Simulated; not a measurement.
## Structure search for Si₂B₃

Level of theory: DFT PBE, scalar-relativistic, plane waves, PAW. Settings: cutoff 420 eV, Γ-centred meshes spaced at most about 0.3 Å⁻¹, and about 0.25 Å⁻¹ or finer for metals (2π included), Gaussian smearing. No spin polarisation.

Formation energies are uncorrected and refer to the elements' standard structures at the same level.

Temperature and zero-point effects are left out. The comparison covers the computed candidates alone. The k mesh leaves some 4 meV/atom of noise in the energy of each metallic cell.

Invented guesses were relaxed alike, and ends that match in structure were merged. ΔE counts from the first row. Coordination counts B atoms around Si (those within 1.25 times the shortest such distance or 1.15 times the sum of covalent radii; a plus sign parts nearer from farther groups; a slash parts the counts of unlike sites). The ends were matched against large subsets of the Crystallography Open Database and the Materials Project, so a missing match doesn't prove that a structure is unreported.

| # | reached from | type and space group | atoms | Å³/atom | coordination | ΔE (meV/atom) | gap on mesh (eV) | in databases |
| --- | --- | --- | --- | --- | --- | --- | --- | --- |
| 1 | a cell proposed by chemical analogy | P-3m1 (No. 164) | 5 | 9.5 | Si 4+3 | 0 | 0.00 | no match |
| 2 | a relaxed cell, shaken at random and relaxed again | P1 (No. 1) | 5 | 10.6 | Si 5 | 62 | 0.00 | no match |
| 3 | B2Pt3 type (Cm) | Cm (No. 8) | 5 | 10.6 | Si 5/4+3 | 70 | 0.00 | no match |
| 4 | random cell | P4_2cm (No. 101) | 10 | 11.1 | Si 4 | 139 | 0.00 | no match |
| 5 | tetradymite type (R-3m) | R-3m (No. 166) | 5 | 9.1 | Si 3+6 | 159 | 0.00 | no match |
| 6 | La2O3 type (P321) | P321 (No. 150) | 5 | 10.3 | Si 3 | 604 | 0.00 | no match |
| 7 | Th3Ga2 type (P4/mbm) | P4/mbm (No. 127) | 10 | 10.3 | Si 4+4 | 649 | 0.00 | no match |

The lowest: Space group P-3m1 (No. 164), trigonal, a = 3.071 Å, c = 5.786 Å. Around Si lie 1 B at 1.96 Å, 3 B at 2.08 Å and 3 B at 2.41 Å; B on a site of symmetry -3m is surrounded by 6 Si at 2.08 Å; around B on a site of symmetry 3m lie 3 B at 1.80 Å, 1 Si at 1.96 Å and 3 Si at 2.41 Å. Its energy over the elements is +0.31 eV/atom. It can't be a ground state, since the elements alone are lower. An observed structure of this formula, if there is one, may be missing.

```xyz
5
Lattice="3.0708 0.0000 0.0000 -1.5354 2.6594 0.0000 0.0000 0.0000 5.7861" Properties=species:S:1:pos:R:3 pbc="T T T"
Si    1.5354    0.8865    4.6912
Si    0.0000    1.7729    1.0949
B     0.0000    0.0000    0.0000
B     0.0000    1.7729    3.0598
B     1.5354    0.8865    2.7263
```

The second: Space group P1 (No. 1), triclinic, a = 3.166 Å, b = 3.324 Å, c = 5.621 Å, α = 97.7°, β = 92.1°, γ = 114.1°. Si on its first site has 5 B at 1.94–2.17 Å; Si on its second site has 4 B at 2.03–2.12 Å and 1 B at 2.26 Å; around B on its first site lie 2 B at 1.80–1.89 Å, 2 Si at 2.04–2.10 Å and 1 Si at 2.26 Å; B on its second site has 3 B at 1.80–1.89 Å and 3 Si at 2.08–2.17 Å; 1 more site not described. Counting B atoms around Si, the first has Si 4+3 and the second has Si 5. The first holds B–B nets (shortest 1.80 Å); the second holds B–B chains (shortest 1.80 Å). Cells relaxed within their symmetry can be saddle points.

```
Si B
1.0
     3.16580    0.00000    0.00000
    -1.35996    3.03327    0.00000
    -0.20732   -0.91622    5.54188
Si B
2 3
Direct
  0.03328 0.14333 0.33209
  0.91788 0.76083 0.78816
  0.24490 0.41375 0.95031
  0.78343 0.51498 0.11842
  0.68952 0.50511 0.43602
```

Some structure types and database cells were kept out of the candidates from the start, so a known form may be missing.
